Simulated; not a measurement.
# What DFT gives for LaMg2Ni

```
La Ni Mg
1.0
     4.26994    0.03840    0.04213
     2.08817   -5.23168    0.25929
    -0.08333    0.38659   -8.51246
La Ni Mg
2 2 4
Direct
  0.48472 0.08291 0.73675
  0.56349 0.87318 0.24185
  0.73610 0.56210 0.76280
  0.30148 0.41226 0.30159
  0.12451 0.67537 0.94734
  0.86260 0.34925 0.45010
  0.85766 0.28187 0.04793
  0.09040 0.66934 0.52508
```

Level: PBE, with U_eff = 4.68 eV on Ni d (all-electron-ortho-atomic projectors), collinear spin; 420 eV; 5×4×2 (shifted by 0, 0.5, 0 steps) mesh; methfessel-paxton occupations (width 0.0219 eV); the program, fixed geometry.

The state carries no moments; the state need not be the lowest.

Question: Is the cell too large or too small?

Answer: The pressure is 0.5 GPa (compression positive), so with the atoms held at these fractions the cell is close to zero pressure; the forces are large, so a full relaxation may end otherwise. The principal stresses -3.5, 0.1, 4.8 GPa differ, so its shape would change too.

Question: Metal or insulator?

Answer: It is a metal, with about 4.7 states/eV a cell as the mean within 0.25 eV of the Fermi level, mostly La d (51 %).

Question: How is the charge shared?

Answer: Bader charges in e: La +0.90 to +0.94, Mg +0.54 to +1.06, Ni -2.45 to -2.40. In the mean La gives up most and Ni takes most.

Question: Where is the largest force?

Answer: The largest is on Mg8: 3.41 eV/Å, components (2.14, -1.68, -2.05). It makes 131° with the line to a nearest neighbour, Ni4 at 2.27 Å.

Origin: a strained cell with displaced atoms, so it need not be a known compound. Caveats: the k mesh is coarse if the cell is a metal; atoms or cell far from equilibrium.

Timing: the run behind this (8 atoms in its input) took 4.9 min of wall time on one thread (processor not recorded). The program was a development build.
